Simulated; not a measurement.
# ZnCd3Te4: properties of a relaxed candidate

The task, for ZnCd3Te4: see how the gap depends on the level of theory.

Method: DFT PBE, scalar-relativistic, plane waves, PAW, unless a step names another level.

1 further run of the same task is left out (it didn't finish). Runs told in other sessions of the task aren't counted.

## 1. The structure to begin with

The structure is tetragonal, space group P-4m2 (No. 115). Conventional cell: a = 4.596 Å, b = 4.596 Å, c = 13.060 Å, α = 90.00°, β = 90.00°, γ = 90.00°. Zn (site symmetry -4m2) is surrounded by 4 Te at 2.72 Å. Cd (site symmetry 2mm) has 4 Te at 2.85 to 2.86 Å in its first shell of neighbours. Cd (site symmetry -4m2) is surrounded by 4 Te at 2.85 Å. Te (site symmetry 2mm) is surrounded by 4 Cd at 2.85 Å. Te (site symmetry 2mm) is surrounded by 2 Zn at 2.72 Å and 2 Cd at 2.86 Å.

As a file:

```xyz
8
Lattice="4.5959 0.0000 0.0000 0.0000 4.5959 0.0000 0.0000 0.0000 13.0605" Properties=species:S:1:pos:R:3 pbc="T T T"
Zn    0.0000    0.0000    0.0000
Cd    2.2979    2.2979    9.9123
Cd    0.0000    0.0000    6.5302
Cd    2.2979    2.2979    3.1482
Te    2.2979    0.0000    8.2215
Te    0.0000    2.2979    4.8390
Te    2.2979    0.0000    1.4496
Te    0.0000    2.2979   11.6109
```

It is the end of an earlier relaxation with the same method, from a generated guess; it needn't be the stable form of this composition. At a tolerance of 0.02 Å it has space group P-4m2 (No. 115); it has 34.48 Å³/atom, an uncorrected energy of -0.46 eV/atom over the elements and, on its mesh, gap 0.64 eV.

## 2. The same geometry with r2SCAN

Contents of input.yaml:

```yaml
crystal:
  lattice:
    - [4.5958892, 0.0, 0.0]
    - [0.0, 4.5958892, 0.0]
    - [0.0, 0.0, 13.0604635]
  atoms:
    - { symbol: Zn, position: [0.0, 0.0, 0.0] }
    - { symbol: Cd, position: [0.5, 0.5, 0.758955] }
    - { symbol: Cd, position: [0.0, 0.0, 0.5] }
    - { symbol: Cd, position: [0.5, 0.5, 0.241045] }
    - { symbol: Te, position: [0.5, 0.0, 0.629494] }
    - { symbol: Te, position: [0.0, 0.5, 0.370506] }
    - { symbol: Te, position: [0.5, 0.0, 0.110991] }
    - { symbol: Te, position: [0.0, 0.5, 0.889009] }
basis:
  ecutwfc: 500
kpoints:
  mp_grid: { grid: [6, 6, 2] }
  band_path:
    path:
      - [[0.0, 0.0, 0.0], [0.0, 0.5, 0.0], [0.5, 0.5, 0.0], [0.0, 0.0, 0.0], [0.0, 0.0, 0.5], [0.0, 0.5, 0.5], [0.5, 0.5, 0.5], [0.0, 0.0, 0.5]]
      - [[0.0, 0.5, 0.0], [0.0, 0.5, 0.5]]
      - [[0.5, 0.5, 0.0], [0.5, 0.5, 0.5]]
    npoints: 14
hamiltonian:
  xc: r2scan
scf:
  occupations: { method: gaussian, width: 0.02 }
  n_extra_bands: 20
output:
  forces: true
  stress: true
  eigenvalues: true
  populations: true
  dos: { projected: true, de: 0.02, nscf_kmesh: { grid: [9, 9, 3] } }
  bader: true
  write_density: true
  write_potential: true
  elf: true
  volumetric_format: npy
```

The run is started by

```console
$ dft run input.yaml --threads 4 --pin off --max-ram 8192MiB --backend cpu --events-out ev --progress --plain --runs-dir out
```

Log:

```text
Warning: RAYON_NUM_THREADS=4 ignored (pool sized by the plan → 4); use --threads N
scf.n_extra_bands = 20 over 68 filled bands (N_el = 136.0): the run solves 88 bands
Engine: dft, x86_64-unknown-linux-gnu
Pseudopotentials: kind: paw
Pseudopotential: Zn, paw, valence charge 12, recommended cutoff 500 eV (meta_gga), Zn.paw
Pseudopotential: Cd, paw, valence charge 20, recommended cutoff 500 eV (meta_gga), Cd.paw
Pseudopotential: Te, paw, valence charge 16, recommended cutoff 500 eV (meta_gga), Te.paw
Functional definition: r2SCAN
  parameter k0 = 0.174
  parameter k1 = 0.065
  parameter a1 = 4.9479
  exchange = r2scan_x(k0 = k0, k1 = k1, a1 = a1)
  correlation = r2scan_c
Crystal: 8 atoms, lattice volume = 275.866 Å³
Basis set: ecut = 500 eV, 7043 PW (Γ), exchange–correlation on 144×144×384 points (64 copies of the dense FFT grid, shifted against one another)
Bands: 88, of which v1, the nominal top of the filled ones, is band 68 counted from 1 (67 counted from 0)
Symmetry: 8 space group operations
Space group: P-4m2 (ITA 115), of the structure as read, at distance tolerance 6.5e-5 Å
k-points: 20 of 72
Non-local potential: Zn, projectors of the file, l = 0: 2, l = 1: 2, l = 2: 3, l = 3: 1
Non-local potential: Cd, projectors of the file, l = 0: 3, l = 1: 2, l = 2: 2, l = 3: 1
Non-local potential: Te, projectors of the file, l = 0: 2, l = 1: 2, l = 2: 2, l = 3: 2
PAW form: soft (Blöchl's): semilocal exchange-correlation on the pseudo side does not see the compensation charge
PAW frozen core: Zn, regenerated for the run's functional (the file was generated under x = pbe(κ = 0.804, μ = 0.2195149727645171), c = pbe(β = 0.06672455060314922))
PAW frozen core: Cd, regenerated for the run's functional (the file was generated under x = pbe(κ = 0.804, μ = 0.2195149727645171), c = pbe(β = 0.06672455060314922))
PAW frozen core: Te, regenerated for the run's functional (the file was generated under x = pbe(κ = 0.804, μ = 0.2195149727645171), c = pbe(β = 0.06672455060314922))
PAW one-centre angular grid: Zn, 590 points (default); XC on 261 of its mesh's 2673 points in the sphere
PAW one-centre angular grid: Cd, 590 points (default); XC on 160 Gauss nodes
PAW one-centre angular grid: Te, 590 points (default); XC on 160 Gauss nodes
Initial density: superposition of atomic densities (neutral atoms: chi_scale 0, normalization atom), corrected by the library's trained network
Initial wavefunctions: pseudopotential atomic-orbital guess
Functional: x = r2scan, c = r2scan; τ floored in thin density (d = 2e-4 eV/Å³)
SCF iter   1: F=—  HF=-56113.924912 eV  |F-HF|=—  |Δ(HF+E_count)|=         —  Δρ=6.94e-3  dr2=6.95e-2  dr2_τ=3.41e-2  ethr=1.77e-3  ⟨swp⟩=6.7  Hψ=7195  notcnv=0  defer=109
preconditioner: auto → Resta (q_TF=auto, 2.425 Å⁻¹)  ε∞=3.3  [insulator: Δε(μ)=1.092 eV  Ē_g=12.421 eV  σ=0.020 eV  W_gap=1.00  n_scr=74 (ndim 8)  ℏωp=19.0 eV  f_vac=0.186  D(μ)=0.00/eV (n_scr^D=0)  ε∞_Penn≈3.3]
SCF iter   2: F=—  HF=-56113.934461 eV  |F-HF|=—  |Δ(HF+E_count)|=   9.55e-3  Δρ=2.20e-3  dr2=7.59e-3  dr2_τ=1.31e-3  ethr=5.11e-5  ⟨swp⟩=3.0  Hψ=2927  notcnv=0  defer=288
SCF iter   3: F=—  HF=-56113.934585 eV  |F-HF|=—  |Δ(HF+E_count)|=   1.23e-4  Δρ=1.80e-3  dr2=4.61e-3  dr2_τ=3.68e-4  ethr=5.58e-6  ⟨swp⟩=2.0  Hψ=1966  notcnv=0  defer=288
SCF iter   4: F=—  HF=-56113.935776 eV  |F-HF|=—  |Δ(HF+E_count)|=   1.19e-3  Δρ=3.89e-4  dr2=4.54e-4  dr2_τ=1.45e-5  ethr=3.39e-6  ⟨swp⟩=2.0  Hψ=2318  notcnv=0  defer=288
SCF iter   5: F=—  HF=-56113.935990 eV  |F-HF|=—  |Δ(HF+E_count)|=   2.14e-4  Δρ=1.03e-4  dr2=5.42e-5  dr2_τ=1.47e-6  ethr=3.34e-7  ⟨swp⟩=2.0  Hψ=2633  notcnv=0  defer=288
SCF iter   6: F=—  HF=-56113.936137 eV  |F-HF|=—  |Δ(HF+E_count)|=   1.48e-4  Δρ=3.05e-5  dr2=3.68e-6  dr2_τ=7.95e-8  ethr=3.99e-8  ⟨swp⟩=2.0  Hψ=2189  notcnv=0  defer=288
SCF iter   7: F=—  HF=-56113.936138 eV  |F-HF|=—  |Δ(HF+E_count)|=   8.97e-7  Δρ=1.03e-5  dr2=4.01e-7  dr2_τ=8.90e-9  ethr=2.71e-9  ⟨swp⟩=2.1  Hψ=2770  notcnv=0  defer=288
SCF iter   8: F=-56113.936138 eV  HF=-56113.936138 eV  |F-HF|=1.93e-8  |Δ(HF+E_count)|=   2.47e-7  Δρ=3.40e-6  dr2=5.50e-8  dr2_τ=9.54e-10  ethr=7.35e-11  ⟨swp⟩=16.7  Hψ=14653  notcnv=0
SCF 1 converged in 8 iterations: F = -56113.936138 eV  dr2 = 5.50e-8
NSCF: frozen V_eff on 129 k-points
NSCF: frozen V_eff on 30 k-points
SCF converged after 8 iterations
Free energy (F): -56113.936138 eV
Harris-Foulkes:  -56113.936138 eV  (|F-HF|=1.93e-8)
Internal energy: -56113.936138 eV  (E = F + TS)
E sigma→0 (E₀):  -56113.936138 eV
Fermi energy:    6.939729 eV
--- Per-component energies (eV) ---
  E_band       = -2853.982973
  E_kinetic    = 2363.825234
  E_local      = -20078.217671  (includes V_loc(G=0)·N_el)
  E_nonlocal   = -518.816872
  E_hartree    = 10097.974303
  E_xc         = -1086.731118
  E_vxc        = -1234.227957  (∫ρ·V_xc dr)
  E_paw        = -32916.905438  (= ΣΔE_a)
  E_vpaw       = -3664.823906  (= ΣTr[D̂ρ^β])
  E_aug_tail   = -0.000182  (compensation charges beyond the density's cutoff)
  E_vtau       = 82.318798  (kinetic-family band-sum trace: ∫τ·v_τ [+ j·A + Jᵃ·Aᵃ] dr)
  E_ewald      = -13974.326884
  E_core_change = -0.737509  (= ΣΔE_core)
  E_smearing   = -0.000000  (= −TS)
  E_closure    = 0.000000  (closes the sum)
  Σ components = -56113.936138   (vs F -56113.936138, Δ=0.00e0)
--- Forces (eV/Å), atoms counted from 1 ---
  atom   1  Zn     0.00000000     0.00000000     0.00000000
  atom   2  Cd     0.00000000     0.00000000     0.00444545
  atom   3  Cd     0.00000000     0.00000000     0.00000000
  atom   4  Cd     0.00000000     0.00000000    -0.00444545
  atom   5  Te     0.00000000     0.00000000     0.00062561
  atom   6  Te     0.00000000     0.00000000    -0.00062561
  atom   7  Te    -0.00000000     0.00000000    -0.01839428
  atom   8  Te     0.00000000     0.00000000     0.01839428
  max |Σ_I F_I| component: 3.08e-27 eV/Å
--- Stress (GPa, compression-positive) ---
       -1.166505       0.000000      -0.000000
        0.000000      -1.166505       0.000000
       -0.000000       0.000000      -1.110591
  P = ⅓ Tr σ = -1.1479 GPa (-11.479 kbar)
--- Band table (eV; the first three rows and the last of 20) ---
  k-point 0: bands = ["-98.4900", "-98.4864", "-98.4864", "-58.6448", "-58.6448", "-58.6424", "-58.6424", "-58.6389", "-58.6389", "-58.6374", "-58.6339", "-58.6339", "-30.3850", "-30.3847", "-30.3821", "-30.3821", "-30.3735", "-30.3735", "-30.3722", "-30.3716", "-30.3659", "-30.3656", "-30.3146", "-30.3146", "-30.3143", "-30.3143", "-30.3076", "-30.3076", "-30.3069", "-30.3068", "-30.2974", "-30.2972", "-5.0324", "-4.7229", "-4.6161", "-4.3514", "-2.0670", "-2.0670", "-2.0324", "-2.0162", "-2.0162", "-1.9643", "-1.9643", "-1.9275", "-1.8893", "-1.8773", "-1.8463", "-1.8441", "-1.8336", "-1.8274", "-1.5539", "-0.4324", "-0.4324", "-0.3356", "-0.2930", "-0.2697", "2.1087", "3.7261", "3.7462", "4.4963", "4.4963", "5.2467", "5.2467", "5.4397", "5.4397", "6.3082", "6.3698", "6.3698", "7.5094", "8.9844", "9.2746", "9.6424", "9.7705", "10.1078", "10.1990", "11.4018", "11.4018", "11.4055", "13.1912", "13.1912", "13.3844", "13.3844", "13.4042", "13.7551", "14.1667", "15.6436", "15.9962", "15.9962"]
  k-point 1: bands = ["-98.4900", "-98.4864", "-98.4864", "-58.6448", "-58.6448", "-58.6424", "-58.6424", "-58.6389", "-58.6389", "-58.6374", "-58.6339", "-58.6339", "-30.3850", "-30.3847", "-30.3821", "-30.3821", "-30.3735", "-30.3735", "-30.3722", "-30.3716", "-30.3659", "-30.3656", "-30.3146", "-30.3146", "-30.3143", "-30.3143", "-30.3076", "-30.3076", "-30.3069", "-30.3068", "-30.2974", "-30.2972", "-5.0088", "-4.8125", "-4.5170", "-4.3841", "-2.0676", "-2.0676", "-2.0531", "-2.0150", "-2.0150", "-1.9649", "-1.9649", "-1.9231", "-1.8875", "-1.8607", "-1.8441", "-1.8337", "-1.8273", "-1.8072", "-1.5999", "-0.4324", "-0.4324", "-0.3333", "-0.3068", "-0.2697", "2.5805", "2.6088", "4.5786", "4.5786", "4.9177", "4.9177", "5.1436", "5.1754", "5.9614", "5.9614", "6.0783", "6.0783", "8.5625", "8.6731", "9.1602", "9.3697", "9.7304", "9.8588", "10.7527", "10.8495", "11.9001", "11.9001", "12.0329", "12.0329", "14.3171", "14.3620", "14.3707", "14.7999", "14.7999", "14.9873", "14.9873", "15.1455"]
  k-point 2: bands = ["-98.4900", "-98.4864", "-98.4864", "-58.6448", "-58.6448", "-58.6424", "-58.6424", "-58.6389", "-58.6389", "-58.6374", "-58.6339", "-58.6339", "-30.3849", "-30.3846", "-30.3822", "-30.3821", "-30.3736", "-30.3736", "-30.3722", "-30.3717", "-30.3658", "-30.3656", "-30.3147", "-30.3146", "-30.3143", "-30.3143", "-30.3075", "-30.3075", "-30.3068", "-30.3066", "-30.2974", "-30.2973", "-4.9506", "-4.6813", "-4.5870", "-4.3563", "-2.0601", "-2.0494", "-2.0375", "-2.0163", "-1.9859", "-1.9710", "-1.9491", "-1.8939", "-1.8701", "-1.8592", "-1.8477", "-1.8389", "-1.8341", "-1.8149", "-1.5143", "-0.4306", "-0.4249", "-0.3290", "-0.2754", "-0.2680", "2.1642", "3.2148", "3.3342", "4.1241", "4.6336", "5.1175", "5.2623", "5.3223", "5.3381", "5.5063", "5.9992", "6.2962", "8.4709", "9.1842", "9.5794", "9.6693", "10.2550", "10.7674", "10.9043", "11.2082", "11.5485", "11.8742", "12.3845", "12.6550", "12.8245", "13.0205", "14.4460", "14.5887", "14.9542", "14.9639", "15.0993", "15.2286"]
  k-point 19: bands = ["-98.4900", "-98.4864", "-98.4864", "-58.6449", "-58.6449", "-58.6424", "-58.6424", "-58.6389", "-58.6389", "-58.6374", "-58.6339", "-58.6339", "-30.3839", "-30.3839", "-30.3831", "-30.3816", "-30.3743", "-30.3732", "-30.3722", "-30.3722", "-30.3653", "-30.3653", "-30.3151", "-30.3147", "-30.3145", "-30.3143", "-30.3071", "-30.3071", "-30.3059", "-30.3059", "-30.2976", "-30.2976", "-4.4165", "-4.4165", "-4.3550", "-4.3550", "-1.9731", "-1.9731", "-1.9538", "-1.9533", "-1.9295", "-1.9246", "-1.9026", "-1.8902", "-1.8489", "-1.8328", "-1.8280", "-1.6684", "-1.6684", "-1.3212", "-1.3212", "-0.3854", "-0.3397", "-0.2943", "-0.1990", "-0.1990", "1.6418", "2.3141", "2.3663", "2.3985", "4.2190", "4.3192", "4.3259", "4.3602", "4.3602", "4.4180", "4.4541", "4.4541", "9.7534", "9.8343", "9.9495", "9.9760", "9.9760", "10.0626", "10.0626", "10.1364", "14.1492", "14.1492", "14.2232", "14.2237", "14.3872", "14.4176", "14.4176", "14.5565", "16.0115", "16.5472", "16.5722", "16.6888"]
--- Löwdin populations: 8 sites ---
  site symbol       q [e]
     0     Zn     10.8457
     1     Cd     18.8335
     2     Cd     18.8294
     3     Cd     18.8335
     4     Te     16.9743
     5     Te     16.9743
     6     Te     16.9492
     7     Te     16.9492
  spilling = 0.005962 (of n_electrons = 136.000000)
--- Bader charges: 8 sites ---
  site symbol  charge [e]  shift [e]
     0     Zn      0.6358     0.0031
     1     Cd      0.6194     0.0009
     2     Cd      0.6253     0.0009
     3     Cd      0.6194     0.0009
     4     Te     -0.6266     0.0009
     5     Te     -0.6266     0.0009
     6     Te     -0.6233     0.0020
     7     Te     -0.6233     0.0020
  estimated error of the sums over rays = 3.3e-4 e
```

Run time: 64 s. Hardware: 4 threads of Intel Xeon 6975P-C (Granite Rapids), shared host; peak memory 2.8 GiB.

By site:

| atom | Löwdin electrons | Bader charge (e) | Bader volume (Å³) |
| --- | --- | --- | --- |
| Zn1 | 10.85 | +0.64 | 18.4 |
| Cd2 | 18.83 | +0.62 | 25.2 |
| Cd3 | 18.83 | +0.63 | 25.2 |
| Cd4 | 18.83 | +0.62 | 25.2 |
| Te5 | 16.97 | -0.63 | 46.2 |
| Te6 | 16.97 | -0.63 | 46.2 |
| Te7 | 16.95 | -0.62 | 44.7 |
| Te8 | 16.95 | -0.62 | 44.7 |

The Löwdin counts miss 0.81 of the 136 electrons, which the atomic orbitals do not span, so they are no charges.

From bands.tsv, the levels nearest the gap at the path's corners, in eV from the valence-band top:

| point | band 65 | band 66 | band 67 | band 68 | band 69 | band 70 | band 71 | band 72 |
| --- | --- | --- | --- | --- | --- | --- | --- | --- |
| Γ | -0.93 | -0.06 | 0.00 | 0.00 | 1.14 | 2.61 | 2.90 | 3.27 |
| X | -0.74 | -0.70 | -0.65 | -0.64 | 2.03 | 2.19 | 3.27 | 3.62 |
| M | -1.84 | -1.79 | -1.79 | -1.75 | 2.79 | 2.95 | 2.95 | 2.98 |
| Γ | -0.93 | -0.06 | 0.00 | 0.00 | 1.14 | 2.61 | 2.90 | 3.27 |
| Z | -0.41 | -0.41 | -0.29 | -0.29 | 2.19 | 2.30 | 2.79 | 3.00 |
| R | -1.08 | -0.69 | -0.65 | -0.65 | 2.52 | 2.85 | 2.89 | 2.94 |
| A | -2.01 | -1.95 | -1.92 | -1.92 | 3.38 | 3.46 | 3.58 | 3.61 |
| Z | -0.41 | -0.41 | -0.29 | -0.29 | 2.19 | 2.30 | 2.79 | 3.00 |
| X | -0.74 | -0.70 | -0.65 | -0.64 | 2.03 | 2.19 | 3.27 | 3.62 |
| R | -1.08 | -0.69 | -0.65 | -0.65 | 2.52 | 2.85 | 2.89 | 2.94 |
| M | -1.84 | -1.79 | -1.79 | -1.75 | 2.79 | 2.95 | 2.95 | 2.98 |
| A | -2.01 | -1.95 | -1.92 | -1.92 | 3.38 | 3.46 | 3.58 | 3.61 |

Highest filled and lowest empty level along the path:

```
distance (1/Å)  highest filled (eV)  lowest empty (eV)
          0.00                 0.00               1.14
          0.20                -0.05               1.95
          0.39                -0.23               2.55
          0.59                -0.52               2.11
          0.78                -0.76               2.24
          0.98                -1.08               3.25
          1.17                -1.61               3.06
          1.37                -1.75               2.79
          1.64                -1.26               2.94
          1.92                -0.60               3.09
          2.20                -0.12               1.69
          2.37                -0.01               1.19
          2.44                -0.07               1.48
          2.51                -0.18               1.87
          2.57                -0.29               2.19
          2.77                -0.26               2.31
          2.96                -0.37               2.23
          3.16                -0.53               2.43
          3.36                -0.77               2.70
          3.55                -1.15               3.13
          3.75                -1.54               3.12
          3.94                -1.92               3.38
          4.22                -1.35               3.17
          4.49                -0.47               3.11
          4.77                -0.18               2.33
          4.93                -0.64               2.04
          4.99                -0.65               2.13
          5.06                -0.65               2.32
          5.13                -0.65               2.51
          5.18                -1.76               2.81
          5.25                -1.81               2.93
          5.32                -1.88               3.16
          5.39                -1.92               3.38
```

Counts of states by energy window (eV from the valence-band top), total and by projection:

```csv
from,to,total,Zn 3d,Cd 5s,Cd 4d,Te 5p
-8,-7,3.31,0.02,0.05,2.81,0.04
-7,-6,10.00,9.68,0.02,0.04,0.16
-6,-5,0.00,0.00,0.00,0.00,0.00
-5,-4,2.61,0.02,0.43,0.02,1.57
-4,-3,4.14,0.03,1.19,0.06,2.51
-3,-2,3.90,0.03,0.21,0.07,3.32
-2,-1,8.54,0.05,0.13,0.16,7.75
-1,0,4.80,0.03,0.03,0.12,4.42
0,1,0.00,0.00,0.00,0.00,0.00
1,2,0.07,0.00,0.03,0.00,0.01
2,3,2.18,0.00,0.71,0.00,0.61
3,4,6.31,0.00,1.80,0.01,1.61
4,5,4.03,0.00,0.31,0.00,0.41
5,6,6.93,0.00,0.17,0.00,0.33
6,7,6.18,0.00,0.10,0.00,0.21
```

A further 99 or so states lie below the table's range.

Density in a lattice plane of the grid's cell (edges 4.60 and 13.06 Å, at 0.000 of the third edge), which holds Zn and Cd and Te.

Values in e/Å³, 12 rows by 6 columns:
```
 0.22  0.09  0.02  0.01  0.02  0.09
 0.03  0.02  0.01  0.01  0.01  0.02
 0.01  0.02  0.08  0.13  0.08  0.02
 0.02  0.11  0.78  6.53  0.78  0.11
 0.41  0.26  0.72  4.03  0.72  0.26
26.50  2.53  0.12  0.09  0.12  2.53
 0.41  0.14  0.02  0.01  0.02  0.14
 0.02  0.02  0.01  0.01  0.01  0.02
 0.01  0.01  0.04  0.07  0.04  0.01
 0.03  0.08  0.48  1.75  0.48  0.08
 0.22  0.24  1.12 10.12  1.12  0.24
46.12  0.89  0.16  0.17  0.16  0.89
```
Columns run along the first of these edges and rows up along the second, over one cell in 6 and 12 even steps from the bottom left corner. Atoms in the plane (fractional): Zn at (0.00, 0.00), Cd at (0.00, 0.50), Te at (0.50, 0.63), Te at (0.50, 0.11).

ELF in the same plane.

Ten even steps from '0' (0.00) to '9' (0.92):
```
11111111
11000001
00000000
00001000
00256520
02665662
04620264
12730372
53376733
95135315
53100013
11000001
00000000
00000000
00034300
01576751
03641463
14720274
11664661
00267620
```
Columns run along the first of these edges and rows up along the second, over one cell in 8 and 20 even steps from the bottom left corner. Atoms in the plane (fractional): Zn at (0.00, 0.00), Cd at (0.00, 0.50), Te at (0.50, 0.63), Te at (0.50, 0.11).

Both are smooth fields of the valence electrons: close to the nuclei they are not physical.

Maxima of ELF outside the ion cores: 0.73 on the Te–Zn line, 1.2 Å from Te; 0.71 beside Te, off the lines to its neighbours, 1.3 Å from Te; 0.71 on the Te–Cd line, 1.3 Å from Te.

## 3. The same system, input altered

Contents of input.yaml:

```yaml
crystal:
  lattice:
    - [4.5958892, 0.0, 0.0]
    - [0.0, 4.5958892, 0.0]
    - [0.0, 0.0, 13.0604635]
  atoms:
    - { symbol: Zn, position: [0.0, 0.0, 0.0] }
    - { symbol: Cd, position: [0.5, 0.5, 0.758955] }
    - { symbol: Cd, position: [0.0, 0.0, 0.5] }
    - { symbol: Cd, position: [0.5, 0.5, 0.241045] }
    - { symbol: Te, position: [0.5, 0.0, 0.629494] }
    - { symbol: Te, position: [0.0, 0.5, 0.370506] }
    - { symbol: Te, position: [0.5, 0.0, 0.110991] }
    - { symbol: Te, position: [0.0, 0.5, 0.889009] }
basis:
  ecutwfc: 500
kpoints:
  mp_grid: { grid: [6, 6, 2] }
hamiltonian:
  xc: r2scan
scf:
  occupations: { method: gaussian, width: 0.02 }
  max_iter: 80
output:
  forces: true
  eigenvalues: true
  stress: true
magnetization:
  spin_polarized: true
  initial_magnetization: 1
```

The run is started by

```console
$ dft run input.yaml --threads 4 --pin off --max-ram 8192MiB --backend cpu --events-out ev --progress --plain --runs-dir out
```

Log, shortened:

```text
Warning: RAYON_NUM_THREADS=4 ignored (pool sized by the plan → 4); use --threads N
[...]
[... 5 set-up lines as earlier in the session ...]
[...]
Crystal: 8 atoms, lattice volume = 275.866 Å³
[...]
WARN: the starting moments were not kept: the SCF closed with an absolute magnetisation of 1.3e-5 μB, where they sum to 1 μB in size (8 sites). That is at most 0.1 of that sum. Measured as dr2_m measures the in/out step, that magnetisation stands 3.7e-12 eV from none, at or under the [...]
  atom   2  Cd     0.00000000     0.00000000     0.00441405
  atom   3  Cd     0.00000000     0.00000000     0.00000000
  atom   4  Cd     0.00000000     0.00000000    -0.00441405
  atom   5  Te     0.00000000     0.00000000     0.00059802
  atom   6  Te    -0.00000000     0.00000000    -0.00059802
  atom   7  Te    -0.00000000     0.00000000    -0.01838702
  atom   8  Te     0.00000000     0.00000000     0.01838702
[...]
--- Stress (GPa, compression-positive) ---
       -1.166480       0.000000      -0.000000
        0.000000      -1.166480       0.000000
       -0.000000       0.000000      -1.110554
  P = ⅓ Tr σ = -1.1478 GPa (-11.478 kbar)
--- Band table (eV; the first three rows and the last of 40) ---
[...]
```

Run time: 31 s. Hardware: 4 threads of Intel Xeon 6975P-C (Granite Rapids), shared host; peak memory 1.7 GiB.

(Part 1 of 3 ends here.)
